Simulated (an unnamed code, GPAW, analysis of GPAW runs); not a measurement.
## Neutral bond-centred H (muonium) in Ge: hyperfine coupling against experiment (GPAW)

Aim: the hyperfine coupling of the neutral bond-centred H (muonium) in Ge, to be set beside the measurement. Set-up: GPAW: PBE, plane waves 500 eV, 32-site cell, PBE lattice, k: the single point 1/4 1/4 1/4 then 2x2x2 shifted, start relaxed with the unnamed code. The model is a cell of 32 host atoms with 1 H put in. The isotropic coupling follows from the spin density at the nucleus, the nuclear g-factor and the total spin. Other potentials or another program check that the number doesn't hang on one set of files.

Measured beforehand: 1H (muon value / 3.1833) (muon value divided by the ratio of moments 3.1833; muon (Mu, light H isotope)), printed as -96.5 MHz: -30.31 MHz, by muon spin resonance (leading '2' in as_printed is a garbled minus sign) (quoted in “Muonium as a hydrogen analogue in silicon and germanium: Quantum effects and hyperfine parameters”, 1999, A. R. Porter, M. D. Towler, and R. J. Needs, quoting earlier work (1988)).

Main program and level: GPAW 26.7.0; GPAW plane-wave PAW DFT, PBE; relaxation of all atoms of a defect supercell.

## 1. The starting structure

The cell holds 33 atoms: 32 Ge and 1 H. Its edges and angles: a = 9.989 Å, b = 9.989 Å, c = 9.989 Å, α = 109.5°, β = 109.5°, γ = 109.5°. It derives from Ge (space group Fd-3m). Nearest the centre at fractional (0.370, 0.508, 0.478): H33 at 0.23 Å, Ge23 at 1.72 Å, Ge11 at 1.73 Å, Ge27 at 3.06 Å, Ge8 at 3.11 Å, Ge2 at 3.19 Å, Ge32 at 3.29 Å, Ge26 at 3.37 Å.

The host's primitive cell comes from a first run (GPAW plane-wave PAW DFT, PBE; relaxation of cell and atoms of a defect-free cell): vectors of 4.078, 4.078 and 4.078 Å. That is 23.98 Å³ an atom, 5.9 % over the diffraction cell's volume. The supercell is built on it.

The start below was first relaxed with the unnamed code (plane-wave PAW DFT, PBE; 33 s).

## 2. Relaxation, charge 0

Every later number rests on the structure around the defect, so the atoms are relaxed at the host's lattice first.

Input file run.py:

```python
import numpy as np
from ase.io import read, write
from ase.parallel import parprint, world
from gpaw import GPAW, PW
from ase.optimize import BFGS

atoms = read('POSCAR')
magmoms = np.zeros(len(atoms))
magmoms[[32, 22, 10, 26]] = 1 / 4
atoms.set_initial_magnetic_moments(magmoms)
calc = GPAW(mode=PW(500),
            xc='PBE',
            kpts=[[0.25, 0.25, 0.25]],
            occupations={'name': 'fermi-dirac', 'width': 0.01, 'fixmagmom': True},
            nbands=73,
            convergence={'density': 1e-05, 'forces': 0.001},
            maxiter=150,
            symmetry='off',
            txt='gpaw.txt')
atoms.calc = calc
opt = BFGS(atoms, trajectory='relax.traj', logfile='-')
done = opt.run(fmax=0.02, steps=80)
parprint('Converged:', done)
energy = atoms.get_potential_energy()
forces = atoms.get_forces()
parprint(f'Energy: {energy:.6f} eV, largest force {np.linalg.norm(forces, axis=1).max():.4f} eV/A')
calc.write('gs.gpw')
write('final.xyz', atoms)
parprint('Moments:', atoms.get_magnetic_moments().round(3))
for s in range(calc.get_number_of_spins()):
    parprint('Levels (eV), spin', s, calc.get_eigenvalues(kpt=0, spin=s)[-16:].round(3))
```

Input file POSCAR:

```
Ge H 
 1.0000000000000000
    -5.7673365632468716    5.7673365632468689    5.7673365632468698
     5.7673365632468698   -5.7673365632468698    5.7673365632468707
     5.7673365632468707    5.7673365632468698   -5.7673365632468707
 Ge  H  
  32   1
Direct
 -0.0014612499100474  0.0003864995224933  0.4992081933435302
 -0.0108120758148633  0.2433586907201135  0.2427311511914452
 -0.0012308795781176  0.5000070579528642 -0.0007320585570254
  0.0045823368735632  0.7515575852090223  0.7508957945708901
  0.2499364227046245 -0.0006223786515466  0.2476480180311040
  0.2498603202246913  0.2485801544698144 -0.0010839394303840
  0.2463907880368863  0.5000102015509067  0.7556436172795549
  0.2456179203288885  0.7566123145200321  0.4993261519916944
  0.4982833978985852 -0.0002923842427965 -0.0011297121721971
  0.5012686632915534  0.2508281296226084  0.7508315497779182
  0.5458615167236051  0.5000298992167462  0.4990282245048577
  0.5013227693780954  0.7513786961062165  0.2503431007059057
  0.7505470225366426  0.0005593349166683  0.7482571178633034
  0.7528677474534582  0.2484738609368294  0.4992780571067508
  0.7534551864234920  0.4999931717293224  0.2473148170478822
  0.7503250328909060  0.7491136937864370 -0.0000752779842824
 -0.0003452776058100 -0.0005336680968323  0.2501836451677144
 -0.0005163929831900  0.2510359750748352 -0.0011347454900570
 -0.0028252202612603  0.4999760630424449  0.7506505912591709
 -0.0033776461531344  0.7517945800714653  0.4992836616795689
  0.2515492252216798  0.0002081339354388 -0.0006454044371637
  0.2485499278888173  0.2484202274221512  0.7484128470064633
  0.2045982180248841  0.5000036572547175  0.4990049885789809
  0.2484728753905548  0.7489473140621337  0.2478293427187279
  0.5001347731280315  0.0004119820466406  0.7506149676528482
  0.5037243417842626  0.2435079326232986  0.4993491281311428
  0.5044922329729452  0.4999539945668803  0.2425008979300056
  0.5000485553681587  0.7516034184525179  0.0000023849488086
  0.7512349224328527 -0.0001648818461593  0.4991578835400721
  0.7450154303286093  0.2482496185277818  0.2475375520242873
  0.7515191023705303  0.5000123313320120 -0.0013045144421344
  0.7604595569720085  0.7565429480633200  0.7558874143078779
  0.3745652196580956  0.5003712331016220  0.4973248311527385
```

Launch:

```sh
OMP_NUM_THREADS=1 mpirun -n 8 gpaw python run.py > stdout
```

The program printed:

```text
__  _  _
 | _ |_)|_||  |
 |__||  | ||/\| - 26.7.0

Input parameters:
  mode=PW(ecut=500.0),
  convergence={'density': 1e-05, 'forces': 0.001},
  kpts=KPoints(kpts=array([[0.25, 0.25, 0.25]])),
  maxiter=150,
  nbands=73,
  occupations=Occupations(name='fermi-dirac', width=0.01, fixmagmom=True),
  symmetry=Symmetry(point_group=False, time_reversal=False),
  xc=XC(name='PBE')

Diagonalizing LCAO Hamiltonian
Converting LCAO to pw mode

                Ge
             Ge
                  Ge
               Ge  Ge         Ge
                 Ge Ge Ge
                    GeGe Ge
           Ge         Ge
                Ge        Gee Ge
             Ge         Ge
                  Ge Ge     Ge  Ge
                   Ge        Ge  Ge
                       Ge            Ge
                     Ge            Ge
                         Ge

Atoms  # Å, Bohr magnetons
|    | symbol |         x |         y |         z |    initial magnetic moments |
|----|--------|-----------|-----------|-----------|-----------------------------|
|  0 |     Ge |  2.889758 |  2.868445 | -2.885300 | ( 0.0000,  0.0000,  0.0000) |
|  1 |     Ge |  2.865801 | -0.065976 | -0.058738 | ( 0.0000,  0.0000,  0.0000) |
|  2 |     Ge |  2.886586 | -2.895030 |  2.880832 | ( 0.0000,  0.0000,  0.0000) |
|  3 |     Ge |  8.638726 |  0.022611 |  0.030245 | ( 0.0000,  0.0000,  0.0000) |
|  4 |     Ge | -0.016787 |  2.873326 |  0.009609 | ( 0.0000,  0.0000,  0.0000) |
|  5 |     Ge | -0.013635 |  0.001132 |  2.880925 | ( 0.0000,  0.0000,  0.0000) |
|  6 |     Ge |  5.820760 |  2.895343 | -0.053305 | ( 0.0000,  0.0000,  0.0000) |
|  7 |     Ge |  5.826859 | -0.067295 |  2.900417 | ( 0.0000,  0.0000,  0.0000) |
|  8 |     Ge | -2.881970 |  2.868939 |  2.878597 | ( 0.0000,  0.0000,  0.0000) |
|  9 |     Ge |  2.885923 |  5.774673 |  0.007297 | ( 0.0000,  0.0000,  0.0000) |
| 10 |     Ge |  2.613737 |  3.142390 |  3.153944 | ( 0.0000,  0.0000,  0.2500) |
| 11 |     Ge |  2.885970 |  0.001656 |  5.780938 | ( 0.0000,  0.0000,  0.0000) |
| 12 |     Ge | -0.009981 |  8.640882 |  0.016433 | ( 0.0000,  0.0000,  0.0000) |
| 13 |     Ge | -0.029505 |  5.788514 |  2.895569 | ( 0.0000,  0.0000,  0.0000) |
| 14 |     Ge | -0.035453 |  2.888149 |  5.802711 | ( 0.0000,  0.0000,  0.0000) |
| 15 |     Ge | -0.007420 |  0.006552 |  8.648202 | ( 0.0000,  0.0000,  0.0000) |
[...]
| 32 |      H |  3.593805 |  2.142674 |  2.177813 | ( 0.0000,  0.0000,  0.2500) |

Unit cell  # Å
| periodic |         x |         y |         z |  lengths |     angles |
|----------|-----------|-----------|-----------|----------|------------|
|      yes | -5.767337 |  5.767337 |  5.767337 | 9.989320 | 109.471221 |
|      yes |  5.767337 | -5.767337 |  5.767337 | 9.989320 | 109.471221 |
|      yes |  5.767337 |  5.767337 | -5.767337 | 9.989320 | 109.471221 |

Number of symmetries: 1
Symmetry operations  # r_c * U_cc + t_c -> r_c
|   | kind |            matrix            |
|---|------|------------------------------|
| 0 |  E   |  1, 0, 0,  0, 1, 0,  0, 0, 1 |

BZ-sampling:
  Number of BZ points: 1
  Number of IBZ points: 1

K-points  # in reciprocal-cell coordinates
|   |                                coordinates |     weight |
|---|--------------------------------------------|------------|
| 0 | (  0.25000000,   0.25000000,   0.25000000) | 1.00000000 |

Plane wave coefficients: 19512
Cutoff: 500.0 eV

Spin-components: 2 (collinear spins)
Bands:           73
Projectors:      163
Spin-degeneracy: 1
Datatype:        complex128

Density:
  Valence electrons: 129.0
  Components: 2
  Grid points: [54 54 54]
  Charge: 0.0  # |e|

Potential:
  Grid points: [54 54 54]

species:
  Ge:
    name:    Germanium
    Z:       32.0
    valence: 4
    core:    28
    charge:  0.0  # [|e|]
    compensation charges:
      type: gauss
      rc: 0.32  # [Å]
      lmax: 2
    cutoffs:
      filter: 1.77  # [Å]
      core: 3.42  # [Å]
    projectors
    | kind |    occ | energy [eV] | rcut [Å] |
    |------|--------|-------------|----------|
    |   4s |  2.000 |     -11.726 |    1.005 |
    |   4p |  2.000 |      -3.896 |    1.005 |
    |    s |        |      15.485 |    1.005 |
    |    p |        |      23.315 |    1.005 |
    |    d |        |       0.000 |    1.005 |

    Using partial waves for Ge as LCAO basis

  H:
    name:    Hydrogen
    Z:       1.0
    valence: 1
    core:    0
    charge:  0.0  # [|e|]
    compensation charges:
      type: gauss
      rc: 0.15  # [Å]
      lmax: 2
    cutoffs:
      filter: 0.85  # [Å]
      core: 0.53  # [Å]
    projectors
    | kind |    occ | energy [eV] | rcut [Å] |
    |------|--------|-------------|----------|
    |   1s |  1.000 |      -6.494 |    0.476 |
    |    s |        |      20.717 |    0.476 |
    |    p |        |       0.000 |    0.476 |

    Using partial waves for H as LCAO basis

Reference energy: -1827136.901442  # eV

eigensolver:
  PPCG
  Converge bands: occupied
  niter=2

density mixing:
  MSR1-Mixer
  Pratt-step length: 0.05
  Maximum mixing coefficient: 0.75
  Old densities: 10
  SVD Regularization: 0.005
  Good broyden scale: 1.0
  Trust region scale: 1.0
  Backstep threshold: 4.0
  History deletion threshold: 6.0
  Fourier metric: weight=20.0, sigma=0.015

occupation numbers:
  Fixed magnetic moment: 1.000
  Fermi-Dirac:
    width: 0.0100  # eV

poisson solver:
  ecut: 4000.0  # eV

xc functional:
  name: PBE with 2 nearest neighbor stencil

convergence criteria:
- Maximum integral of absolute [dens]ity change: 1e-05 electrons / valence electron
- Maximum change in the atomic [forces] across last 2 cycles: 0.001 eV/Ang OR
Maximum error relative to the maximum force is below inf
- Maximum [total energy] change in last 3 cyles: 0.0005 eV / valence electron
- Maximum integral of absolute [eigenst]ate change: 4e-08 eV^2 / valence electron
maximum number of iterations: 150

SCF iterations
|iter     | |      energy | eigst |  dens |force |  magmom |
|---------|-|-------------|-------|-------|------|---------|
|iter:   1| | -143.707763 | -0.40 |       |      |  +0.9895|
|iter:   2| | -143.674762 | -2.47 | -0.86 |      |  +0.9900|
|iter:   3| | -143.053692 | -2.21 | -0.88 |      |  +0.9973|
|iter:   4| | -143.086344 | -2.72 | -1.49 |      |  +0.9995|
|iter:   5| | -143.067081c| -3.05 | -2.06 |      |  +0.9997|
|iter:   6| | -143.065206c| -4.04 | -2.30 |      |  +0.9999|
|iter:   7| | -143.065643c| -4.96 | -2.79 |      |  +1.0000|
|iter:   8| | -143.065632c| -5.39 | -3.03 |      |  +1.0000|
|iter:   9| | -143.065677c| -6.24 | -3.32 |      |  +1.0000|
[...]
| periodic |         x |         y |         z |  lengths |     angles |
|----------|-----------|-----------|-----------|----------|------------|
|      yes | -5.767337 |  5.767337 |  5.767337 | 9.989320 | 109.471221 |
|      yes |  5.767337 | -5.767337 |  5.767337 | 9.989320 | 109.471221 |
|      yes |  5.767337 |  5.767337 | -5.767337 | 9.989320 | 109.471221 |

convergence criteria:
- Maximum integral of absolute [dens]ity change: 1e-05 electrons / valence electron
- Maximum change in the atomic [forces] across last 2 cycles: 0.001 eV/Ang OR
Maximum error relative to the maximum force is below inf
- Maximum [total energy] change in last 3 cyles: 0.0005 eV / valence electron
- Maximum integral of absolute [eigenst]ate change: 4e-08 eV^2 / valence electron
maximum number of iterations: 150

SCF iterations
|iter     | |      energy | eigst |  dens |force |  magmom |
|---------|-|-------------|-------|-------|------|---------|
|iter:   1| | -143.065801c| -6.44 |       |      |  +1.0002|
|iter:   2| | -143.065798c| -8.02c| -4.10 |      |  +1.0002|
|iter:   3| | -143.065793c| -7.13 | -4.18 |      |  +1.0001|
|iter:   4| | -143.065793c| -7.50c| -4.36 |      |  +1.0001|
|iter:   5| | -143.065793c| -7.89c| -4.65 |      |  +1.0000|
|iter:   6| | -143.065793c| -8.46c| -4.87 |      |  +1.0000|
|iter:   7| | -143.065793c| -8.91c| -5.20c|-2.02 |  +1.0000|
|iter:   8| | -143.065793c| -9.46c| -5.46c|-3.59c|  +1.0000|

Converged in 8 steps
Energy contributions relative to reference atoms: (reference = -1827136.901442)

Energy contributions:
  Kinetic:         345.672021
  Coulomb:        -308.979451
  Zero:              0.121716
  External:          0.000000
  Xc:             -179.880078
  Entropy:          -0.000000
  Spinorbit:         0.000000
  ----------------------------
  Free energy:    -143.065793
  Extrapolated:   -143.065793

dipole moment: (39.885236, 258.278348, -39.891798)  # |e|*Ang

Total magnetic moment: (0.000000, 0.000000, 1.000001)

Local magnetic moments
|        x |        y |         z |
|----------|----------|-----------|
[...]
Fermi levels: 5.719, 5.174
Eigenvalues  # (at kpt = [0.250, 0.250, 0.250])
| band index |      eig [eV] | occ [0-1] |      eig [eV] | occ [0-1] |
|------------|---------------|-----------|---------------|-----------|
[...]
|        ... |               |           |               |           |
[...]
Gap: 0.167 eV
Transition (v -> c):
  (s=0, k=0, n=64, [0.25, 0.25, 0.25]) -> (s=1, k=0, n=64, [0.25, 0.25, 0.25])
No difference between direct/indirect transitions

Forces  # eV/Ang
|        x |        y |        z |
|----------|----------|----------|
[...]
Ge
             Ge
                  Ge
               Ge  Ge         Ge
                 Ge Ge Ge
                    GeGe Ge
           Ge         Ge
                Ge        Gee Ge
             Ge         Ge
                  Ge Ge     Ge  Ge
                   Ge        Ge  Ge
                       Ge            Ge
                     Ge            Ge
                         Ge

Atoms  # Å, Bohr magnetons
|    | symbol |         x |         y |         z |    initial magnetic moments |
|----|--------|-----------|-----------|-----------|-----------------------------|
[...]
| 24 |     Ge |  1.446816 |  7.211337 | -1.442414 | ( 0.0000,  0.0000,  0.0038) |
| 25 |     Ge |  1.378290 |  4.381150 |  1.430046 | ( 0.0000,  0.0000,  0.0035) |
| 26 |     Ge |  1.372668 |  1.424046 |  4.394179 | ( 0.0000,  0.0000,  0.0035) |
| 27 |     Ge |  1.449930 | -1.450647 |  7.218982 | ( 0.0000,  0.0000,  0.0039) |
| 28 |     Ge | -1.454610 |  7.212558 |  1.453166 | ( 0.0000,  0.0000,  0.0115) |
| 29 |     Ge | -1.437130 |  4.292550 |  4.300811 | ( 0.0000,  0.0000,  0.0167) |
| 30 |     Ge | -1.457693 |  1.443087 |  7.225085 | ( 0.0000,  0.0000,  0.0115) |
| 31 |     Ge |  4.336733 |  4.382226 |  4.389814 | ( 0.0000,  0.0000,  0.0035) |
| 32 |      H |  3.593583 |  2.143969 |  2.177865 | ( 0.0000,  0.0000, -0.0026) |

Unit cell  # Å
| periodic |         x |         y |         z |  lengths |     angles |
|----------|-----------|-----------|-----------|----------|------------|
|      yes | -5.767337 |  5.767337 |  5.767337 | 9.989320 | 109.471221 |
|      yes |  5.767337 | -5.767337 |  5.767337 | 9.989320 | 109.471221 |
|      yes |  5.767337 |  5.767337 | -5.767337 | 9.989320 | 109.471221 |

convergence criteria:
- Maximum integral of absolute [dens]ity change: 1e-05 electrons / valence electron
- Maximum change in the atomic [forces] across last 2 cycles: 0.001 eV/Ang OR
Maximum error relative to the maximum force is below inf
- Maximum [total energy] change in last 3 cyles: 0.0005 eV / valence electron
- Maximum integral of absolute [eigenst]ate change: 4e-08 eV^2 / valence electron
maximum number of iterations: 150

SCF iterations
|iter     | |      energy | eigst |  dens |force |  magmom |
|---------|-|-------------|-------|-------|------|---------|
|iter:   1| | -143.066339c| -4.93 |       |      |  +1.0012|
|iter:   2| | -143.066247c| -6.51 | -3.35 |      |  +1.0012|
|iter:   3| | -143.066083c| -5.74 | -3.44 |      |  +1.0009|
|iter:   4| | -143.066064c| -6.56 | -3.61 |      |  +1.0006|
|iter:   5| | -143.066063c| -7.18 | -3.85 |      |  +1.0003|
|iter:   6| | -143.066064c| -7.63c| -4.04 |      |  +1.0001|
|iter:   7| | -143.066064c| -7.56c| -4.34 |      |  +1.0000|
|iter:   8| | -143.066064c| -7.92c| -4.64 |      |  +1.0000|
|iter:   9| | -143.066064c| -8.70c| -5.01c|-1.30 |  +1.0000|
|iter:  10| | -143.066064c| -9.09c| -5.25c|-3.84c|  +1.0000|

Converged in 10 steps
Energy contributions relative to reference atoms: (reference = -1827136.901442)

Energy contributions:
  Kinetic:         345.600388
  Coulomb:        -308.923397
  Zero:              0.121641
  External:          0.000000
  Xc:             -179.864697
  Entropy:          -0.000000
  Spinorbit:         0.000000
  ----------------------------
  Free energy:    -143.066064
  Extrapolated:   -143.066064

dipole moment: (39.863211, 258.260447, -39.861058)  # |e|*Ang

Total magnetic moment: (0.000000, 0.000000, 0.999999)

Local magnetic moments
|        x |        y |         z |
|----------|----------|-----------|
[...]
Fermi levels: 5.718, 5.174
Eigenvalues  # (at kpt = [0.250, 0.250, 0.250])
| band index |      eig [eV] | occ [0-1] |      eig [eV] | occ [0-1] |
|------------|---------------|-----------|---------------|-----------|
[...]
|        ... |               |           |               |           |
[...]
|         65 |         5.862 |     0.000 |         5.916 |     0.000 |
|         66 |         5.928 |     0.000 |         5.943 |     0.000 |
|         67 |         5.929 |     0.000 |         5.943 |     0.000 |
|         68 |         6.183 |     0.000 |         6.297 |     0.000 |
|         69 |         6.620 |     0.000 |         6.668 |     0.000 |
|         70 |         6.729 |     0.000 |         6.755 |     0.000 |
|         71 |         6.735 |     0.000 |         6.761 |     0.000 |
|         72 |         6.739 |     0.000 |         6.764 |     0.000 |

Gap: 0.168 eV
Transition (v -> c):
  (s=0, k=0, n=64, [0.25, 0.25, 0.25]) -> (s=1, k=0, n=64, [0.25, 0.25, 0.25])
No difference between direct/indirect transitions

Forces  # eV/Ang
|        x |        y |        z |
|----------|----------|----------|
[...]
| -0.00456 |  0.00293 |  0.00007 |  # Ge  25
| -0.00032 | -0.00237 |  0.00128 |  # Ge  26
|  0.00028 | -0.00355 | -0.00192 |  # Ge  27
| -0.00046 | -0.00010 | -0.00288 |  # Ge  28
| -0.00158 | -0.00083 | -0.00039 |  # Ge  29
|  0.00140 |  0.00064 | -0.00076 |  # Ge  30
|  0.00084 |  0.00280 |  0.00633 |  # Ge  31
|  0.00389 |  0.00706 | -0.00573 |  # H   32

# Writing to gs.gpw (mode='')
```

The steps of the relaxation:

| step | energy less that of the first step (eV) |
| --- | --- |
| 0 | 0.0000 |
| 1 | -0.0001 |
| 2 | -0.0004 |

The relaxed structure:

```xyz
33
Lattice="-5.7673 5.7673 5.7673 5.7673 -5.7673 5.7673 5.7673 5.7673 -5.7673" Properties=species:S:1:pos:R:3 pbc="T T T"
Ge    2.8897    2.8685   -2.8855
Ge    2.8654   -0.0662   -0.0588
Ge    2.8865   -2.8952    2.8809
Ge    8.6385    0.0227    0.0308
Ge   -0.0162    2.8729    0.0094
Ge   -0.0136    0.0009    2.8809
Ge    5.8214    2.8950   -0.0542
Ge    5.8266   -0.0674    2.9011
Ge   -2.8819    2.8690    2.8787
Ge    2.8862    5.7742    0.0076
Ge    2.6113    3.1453    3.1567
Ge    2.8862    0.0013    5.7806
Ge   -0.0098    8.6405    0.0159
Ge   -0.0300    5.7888    2.8957
Ge   -0.0355    2.8883    5.8026
Ge   -0.0077    0.0061    8.6482
Ge    1.4418    1.4441   -1.4476
Ge    1.4438   -1.4569    1.4517
Ge    7.2295    1.4295   -1.4626
Ge    7.2349   -1.4757    1.4367
Ge   -1.4531    1.4459    1.4554
Ge    4.3156    4.3170   -1.4495
Ge    4.5852    1.1710    1.1825
Ge    4.3155   -1.4565    4.3235
Ge    1.4468    7.2113   -1.4424
Ge    1.3783    4.3812    1.4300
Ge    1.3727    1.4240    4.3942
Ge    1.4499   -1.4506    7.2190
Ge   -1.4546    7.2126    1.4532
Ge   -1.4371    4.2926    4.3008
Ge   -1.4577    1.4431    7.2251
Ge    4.3367    4.3822    4.3898
H     3.5936    2.1440    2.1779
```

Neighbours of H33 at the end:

| atom | distance (Å) |
| --- | --- |
| Ge23 | 1.709 |
| Ge11 | 1.711 |
| Ge27 | 3.219 |
| Ge8 | 3.225 |
| Ge2 | 3.228 |
| Ge32 | 3.233 |
| Ge26 | 3.236 |
| Ge7 | 3.242 |

Read from the output:

```yaml
total_moment: 1.0000 μB
```

From the first step to the last the energy fell by 0.000 eV, and the largest move was 0.006 Å (Ge23).

[end of part 1 of 2]

[Logs are printed without paths, hosts, clocks, repeated set-up lines and the standing remarks that a program may print on its own settings, such as how far it seeks lower states.]

[Hosts, paths, dates, database ids (printed as entryN), source tags and the programs' standing remarks are cut or masked in the printed files.]

[For some hosts the program warned that the k-mesh of the response run may be too coarse for force constants and the static dielectric constant; such warnings are not shown here.]
